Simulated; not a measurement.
# Trial structures of Li₂TaO₃: starts and ends

The calculation used DFT PBE, scalar-relativistic, plane waves, PAW. Settings: cutoff 420 eV, Γ-centred meshes spaced at most about 0.3 Å⁻¹, and about 0.25 Å⁻¹ or finer for metals (2π included), Gaussian smearing. No spin polarisation in the final relaxations.

Each guess was relaxed in cell and atoms at zero pressure, within the symmetry of its start. These are static total energies at zero pressure. Coordination counts O atoms around Li and Ta (those within 1.25 times the shortest such distance or 1.15 times the sum of covalent radii, 1.27 where that leaves under three; a plus sign parts nearer from farther groups; the shortest distance is added where it exceeds 1.18 times the sum of covalent radii; a slash parts the counts of unlike sites).

| guess | made from | start group | V start (Å³/atom) | end group | V end (Å³/atom) | coordination at the end | gap on mesh (eV) | E over the lowest end (meV/atom) |
| --- | --- | --- | --- | --- | --- | --- | --- | --- |
| 1 | MnAl2Cr3 type | P4mm | 11.5 | P4mm | 12.3 | Li 4/1+4, Ta 1+4 | 0 | 551 |
| 2 | random cell | P4mm | 13.5 | ? | ? | ? | ? | ? |
| 3 | MgFe2O3 type | Fmmm | 10.3 | I4/mmm | 9.7 | Li 1+5, Ta 2+4 | 0 | 0 |
| 4 | Li3HoSb2 type | P-3m1 | 11.8 | P-3m1 | 8.7 | Li 5, Ta 8 | 0 | 330 |

Guess 2 as it starts:

```
CELL_PARAMETERS angstrom
3.92865 0.00000 0.00000
0.00000 3.92865 0.00000
0.00000 0.00000 5.26675
ATOMIC_POSITIONS crystal
Li 0.00000 0.00000 0.90514
Li 0.00000 0.00000 0.47696
Ta 0.50000 0.50000 0.59199
O 0.50000 0.50000 0.25120
O 0.50000 0.00000 0.33520
O 0.00000 0.50000 0.33520
```

Task: Predict the end of this guess and its energy over the lowest end.

Result: It ends in space group P4mm (No. 99), with a = 3.786 Å, c = 7.693 Å, 18.4 Å³/atom and no gap. It lies 214 meV/atom over the lowest end, above guess 3 and below guess 4. Counting O atoms around Li and Ta, this end has Li 4/4 from 2.8 Å, Ta 1+4 and the lowest (guess 3) has Li 1+5, Ta 2+4.

```
CELL_PARAMETERS angstrom
3.78550 0.00000 0.00000
0.00000 3.78550 0.00000
0.00000 0.00000 7.69346
ATOMIC_POSITIONS crystal
Li 0.00000 0.00000 0.00236
Li 0.00000 0.00000 0.54082
Ta 0.50000 0.50000 0.35835
O 0.50000 0.50000 0.12381
O 0.50000 0.00000 0.43517
O 0.00000 0.50000 0.43517
```

The zero of energy is the elements' standard structures at the same level (O₂ as a molecule); no fitted shifts are applied.

Task: Is the lowest end bound against the elements?

Result: Yes: its formation energy is −2.26 eV/atom. A negative formation energy is needed for stability but isn't enough: competing phases decide.

No dispersion correction is applied, so the spacing and binding between layers, chains or molecules are poorly described (P4mm at 18.4 Å³/atom), and this can change margins and order among such cells. Spin–orbit coupling, which can matter for Ta, is left out. In I4/mmm, P4mm at 18.4 Å³/atom, P-3m1, P4mm at 12.3 Å³/atom an odd number of electrons in the primitive cell allows no gap without spin; a larger cell or a magnetic state could open one. Cells relaxed within their symmetry can be saddle points. A lower structure may well exist outside this small set. Some candidate types were left out of the draw beforehand, so a known form may be missing.

The lowest end combines sixfold Ta with sixfold Li, the arrangement expected of a rock-salt-related oxide, and this balance probably explains its advantage. Both cations are well screened by oxide there, whereas the P4mm ends leave Ta fivefold, with one short apical bond strengthened by O 2p–Ta 5d π overlap. In the end of guess 2, one Li has its nearest O atoms only at 2.8 Å, well beyond a normal Li–O bond, so that ion is poorly held electrostatically.

Neither density nor Ta coordination alone sets the order. The densest cell, with eightfold Ta, lies 330 meV/atom up, probably because of O–O crowding, and the two ends with fivefold Ta differ widely in energy. The strongly negative formation energy mainly reflects the transfer of Li and Ta valence electrons to oxygen.

Formally, Ta(IV) keeps one 5d electron, which could pair in Ta–Ta bonds; whether such a distortion would lower the I4/mmm structure further isn't shown.

Time and hardware: 4 of the runs behind this (PBE cell relaxation; inputs of 6 atoms) took 2.3 to 6.1 min of wall time each, on one thread of Intel Xeon at 2.5 GHz (Skylake/Cascade Lake). Launch command: `dft run input.yaml --threads 1 --pin off --max-ram 2560MiB --backend cpu --events-out ev --progress --plain --runs-dir out`. The hosts were shared with other jobs. The program was a development build.
